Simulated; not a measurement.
# EuCuO2 (NaFeO2 type): exact exchange against the cheap answer

The task here is to estimate one member of a computed series from the others.

Program: an electronic-structure code. Level of theory: DFT at several levels, plane waves, PAW. These are calculated values, not measurements.

4 further runs of the same task are left out: 2 that didn't finish, 2 set aside as unsound or not needed.

## The system as given

Symmetry: R-3m, No. 166, trigonal system. Conventional cell: a = 3.675 Å, b = 3.675 Å, c = 16.655 Å, α = 90.00°, β = 90.00°, γ = 120.00°. Cu (site symmetry -3m) has 6 O at 2.65 Å as nearest neighbours. Eu (site symmetry -3m) is surrounded by 6 O at 2.43 Å. O (site symmetry 3m) has 3 Eu at 2.43 Å and 3 Cu at 2.65 Å as nearest neighbours.

Structure file:

```
Cu Eu O
1.0
     1.83745    1.06085    5.55179
    -1.83745    1.06085    5.55179
     0.00000   -2.12171    5.55179
Cu Eu O
1 1 2
Direct
  0.50000 0.50000 0.50000
  0.00000 0.00000 0.00000
  0.26215 0.26215 0.26215
  0.73785 0.73785 0.73785
```

At PBE+U (U_eff = 6 eV on Eu 4f), an earlier run found -12.18 GPa for this cell of 16.233 Å³/atom (8×8×8 mesh), mesh gap 0.21 eV, moments in the atoms' spheres Cu -0.08; Eu 6.04; O -0.08 μB. The cell is stretched at this level.

The cell stays fixed from here on.

Levels to run, all on a 6×6×6 mesh: PBE with U = 6 eV on Eu 4f; PBE; HSE06; HSE06 form (fraction 0.15); HSE06 form (fraction 0.1); HSE06 form (fraction 0.35). Hardware: 4 threads of Intel Xeon Platinum 8488C (Sapphire Rapids), shared host.

The first run:

input.yaml

```yaml
crystal:
  lattice:
    - [1.8374526196, 1.0608537646, 5.5517919536]
    - [-1.8374526196, 1.0608537646, 5.5517919536]
    - [0.0, -2.1217075291, 5.5517919536]
  atoms:
    - { symbol: Cu, position: [0.5, 0.5, 0.5] }
    - { symbol: Eu, position: [0.0, 0.0, 0.0], spin: 6.64 }
    - { symbol: O, position: [0.2621485682, 0.2621485682, 0.2621485682] }
    - { symbol: O, position: [0.7378514318, 0.7378514318, 0.7378514318] }
basis:
  ecutwfc: 420
  ecutrho_ratio: 4
kpoints:
  mp_grid: { grid: [6, 6, 6] }
hamiltonian:
  xc: pbe
  hubbard: { sites: [{ species: Eu, l: f, u_eff: 6.0 }] }
scf:
  occupations: { method: gaussian, width: 0.05 }
  lower_state_search: "off"
output:
  forces: true
  stress: true
  eigenvalues: true
  populations: true
  hubbard: { sites: [{ species: Eu, l: f }] }
  write_density: true
  write_potential: true
  elf: true
  volumetric_format: npy
magnetization:
  spin_polarized: true
checkpoint:
  read: start.run
  write: ck
  compress: false
  write_wavefunctions: false
  write_every: 100000
```

The run starts from a saved state of the same cell, the folder start.run.

Run with:

```console
$ dft run input.yaml --threads 4 --pin off --max-ram 6144MiB --backend cpu --events-out ev --progress --plain --runs-dir out
```

Among the steps run: PBE with U = 6 eV on Eu 4f; PBE; HSE06; HSE06 form (fraction 0.15); HSE06 form (fraction 0.1); HSE06 form (fraction 0.35).

One table of the session follows, with a row left open; its other results are not shown here.

It belongs to the step «The sweep». 

```
                     level  gap on the mesh (eV)  pressure (GPa)  largest spin moment (μB)
PBE with U = 6 eV on Eu 4f                  0.21           -12.2                      6.04
                       PBE                 metal           -12.0                      6.15
                     HSE06                  1.92           -15.4                      5.97
HSE06 form (fraction 0.15)                     ?               ?                         ?
 HSE06 form (fraction 0.1)                  0.31           -13.4                      6.07
HSE06 form (fraction 0.35)                  2.76           -16.2                      5.95
```

Q: Estimate the row for HSE06 form (fraction 0.15) from the others.

The run gave: gap on the mesh (eV): 0.71; pressure (GPa): -14.2; largest spin moment (μB): 6.03.

To keep in mind: «metal» means no gap on the mesh; bands that overlap can still move apart without opening one. Gaps are over this coarse mesh alone, and total energies of different levels can't be compared. The program warned that the SCF threshold is loose for the stress of this hybrid run. Warnings in the runs' records: stress scf threshold loose, stress exchange threshold loose, stability check not made, given moment on shells.

Timing: 7 timed runs behind this (inputs of 4 atoms) took 3.6 s to 3.8 min of wall time each (median 2.1 min), on 4 threads of Intel Xeon Platinum 8488C (Sapphire Rapids). For example: PBE+U single point, 3.6 s; PBE single point, 5.4 s; PBE+U fixed-volume relaxation, 43 s; HSE06 single point, 3.5 min. This isn't a like-for-like benchmark. The machines were shared, and the program was a development build.
